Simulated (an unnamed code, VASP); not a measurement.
## CsBr: VASP beside the unnamed code

The input POSCAR:

```
CsBr
1.0
    0.0000000000      4.0917654463      4.0917654463
    4.0917654463      0.0000000000      4.0917654463
    4.0917654463      4.0917654463      0.0000000000
Cs Br
1 1
Direct
    0.0000000000      0.0000000000      0.0000000000
    0.2500000000      0.2500000000      0.2500000000
```

File INCAR.step1:

```
SYSTEM = CsBr
PREC     = Accurate       ! precision mode
ENCUT    = 520            ! plane-wave cutoff, eV
EDIFF    = 1E-5           ! SCF threshold, eV
ISMEAR   = 0              ! smearing method
SIGMA    = 0.01           ! smearing width, eV
LREAL    = .False.        ! projectors in reciprocal space
LASPH    = .True.         ! aspherical terms in the spheres
NELM     = 100            ! most SCF steps
ALGO     = Normal         ! electronic algorithm
ISIF     = 2              ! what is computed and relaxed
LWAVE    = .True.         ! write WAVECAR
LCHARG   = .False.        ! write CHGCAR
NBANDS   = 15             ! bands
GGA      = PE             ! functional
```

The input INCAR.step2:

```
SYSTEM = CsBr
PREC     = Accurate       ! precision mode
ENCUT    = 520            ! plane-wave cutoff, eV
EDIFF    = 1E-6           ! SCF threshold, eV
ISMEAR   = 0              ! smearing method
SIGMA    = 0.01           ! smearing width, eV
LREAL    = .False.        ! projectors in reciprocal space
LASPH    = .True.         ! aspherical terms in the spheres
NELM     = 100            ! most SCF steps
ALGO     = Normal         ! electronic algorithm
ISIF     = 2              ! what is computed and relaxed
LWAVE    = .False.        ! write WAVECAR
LCHARG   = .False.        ! write CHGCAR
GGA      = PE             ! functional
LHFCALC  = .True.         ! exact exchange
HFSCREEN = 0.2079         ! screening, 1/A
PRECFOCK = Normal       
NBANDS   = 15             ! bands
ISTART   = 1
```

File KPOINTS:

```
regular mesh
0
Gamma
  2 2 2
  0 0 0
```

Input for the unnamed code:

```yaml
crystal:
  lattice:
    - [0.0, 4.0917654463, 4.0917654463]
    - [4.0917654463, 0.0, 4.0917654463]
    - [4.0917654463, 4.0917654463, 0.0]
  atoms:
    - { symbol: Cs, position: [0.0, 0.0, 0.0] }
    - { symbol: Br, position: [0.25, 0.25, 0.25] }
kpoints:
  mp_grid: { grid: [2, 2, 2] }
hamiltonian:
  xc: hse06
scf:
  occupations: { method: fixed }
  n_extra_bands: 4
output:
  forces: true
  stress: true
  eigenvalues: true
```

The cell was built by a generator and needn't be a form met in nature.

Alike in both runs: task single point; functional HSE06; k mesh 2 × 2 × 2; no spin polarisation.

|  | VASP | unnamed code |
| --- | --- | --- |
| version | VASP 6.6.1 | unnamed code |
| potentials or method | VASP PAW PBE potentials, release 64 (Cs_sv, Br) | plane waves, PAW |
| plane-wave cutoff (eV) | 520 | 420 |
| occupations | gaussian, width 0.01 eV | fixed |
| valence electrons in the cell | 16 | 16 |

VASP gave:

| Property | Result |
| --- | --- |
| gap on the k mesh at the Fermi level (eV) | 5.04 |
| pressure (GPa) | 0.0 |

Problem. What did the unnamed code give for the same quantities?

Solution. gap on the k mesh at the Fermi level (eV): 5.03; pressure (GPa): 0.0.

The unnamed code warned: «stress_exchange_threshold_loose».

Caveats: the k mesh is coarse (spacing up to 0.66 Å⁻¹), so the values aren't converged, least of all with exact exchange; the PAW data sets were made with another functional, which shifts forces and pressure a little (VASP); spin-orbit coupling is left out, which moves the levels of the heavy elements. A k mesh can miss the band edges.

Cost of the runs:

- unnamed code: 7.1 s of wall time on 4 threads (processor not recorded), started by `dft run input.yaml --threads 4 --pin off --max-ram 3686MiB --backend cpu --events-out ev --progress --plain --runs-dir out`.

Each run was timed once on a shared host, so it is rough. A run may also have computed things that aren't shown. The unnamed code was a development build.
